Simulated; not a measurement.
NaFeO2-type KLaSe₂

Level of theory: DFT, PBEsol, scalar-relativistic, no spin polarisation; plane waves to 420 eV with PAW datasets, 8×8×8 k-mesh, Gaussian smearing of 0.05 eV. The datasets are the program's generated set soft_2.

```cif
data_structure
_symmetry_space_group_name_H-M 'R-3m:H'
_symmetry_Int_Tables_number 166
_cell_length_a 4.3854
_cell_length_b 4.3854
_cell_length_c 22.5534
_cell_angle_alpha 90.000
_cell_angle_beta 90.000
_cell_angle_gamma 120.000
_cell_volume 375.64
loop_
_atom_site_label
_atom_site_type_symbol
_atom_site_symmetry_multiplicity
_atom_site_Wyckoff_symbol
_atom_site_fract_x
_atom_site_fract_y
_atom_site_fract_z
_atom_site_occupancy
K1 K 3 b 0.66667 0.33333 0.83333 1
La1 La 3 a 0.00000 0.00000 0.00000 1
Se1 Se 6 c 0.33333 0.66667 0.92893 1
```

The start was a prototype's sites filled with these elements, not a measured cell.

Task: Which orbitals make up the states within about 0.6 eV of each band edge?

Result: Valence edge: Se 4p 89 %. Conduction edge: La 5d 70 %, La 4f 15 %, Se 4p 9 %. Shares are among the projected shells; the gap is 2.18 eV.

Density of states (tetrahedra, averaged over 0.4 eV; states/eV per cell of 4 atoms; energy in eV from the Fermi level; projections on Löwdin-orthogonalised atomic orbitals, summed over sites):

```
    E  total  Se 4p  La 4f  La 5d  La 6s  K 4s
-3.65    0.2    0.1    0.0    0.0    0.0   0.0
-3.25    3.0    2.0    0.0    0.5    0.3   0.1
-2.85    4.4    3.1    0.0    0.7    0.2   0.2
-2.45    7.3    5.4    0.0    1.6    0.1   0.1
-2.05    5.8    4.7    0.1    0.8    0.0   0.0
-1.65    5.9    5.1    0.2    0.3    0.0   0.0
-1.25    3.4    3.0    0.2    0.1    0.0   0.0
-0.85    0.0    0.0    0.0    0.0    0.0   0.0
-0.45    0.0    0.0    0.0    0.0    0.0   0.0
-0.05    0.0    0.0    0.0    0.0    0.0   0.0
 0.35    0.0    0.0    0.0    0.0    0.0   0.0
 0.75    0.0    0.0    0.0    0.0    0.0   0.0
 1.15    0.4    0.0    0.0    0.3    0.0   0.0
 1.55    2.8    0.2    0.6    1.7    0.0   0.1
 1.95    5.0    0.2    3.0    1.5    0.0   0.0
 2.35   21.8    0.2   19.5    1.5    0.1   0.1
```

Formal charges K⁺, La³⁺, Se²⁻ balance and leave closed shells on every ion, so a band insulator is expected, and the gap is 2.18 eV.

The lowest excitation takes an electron from Se back to La, as in polar semiconductors.

Kohn–Sham gaps of semilocal functionals lie under measured ones, often by a third or more. These numbers lack spin–orbit coupling.

Cost: the PBEsol single point behind this (4 atoms in its input) needed 26 s (wall time) on 4 threads (processor not recorded). The program was a development build.
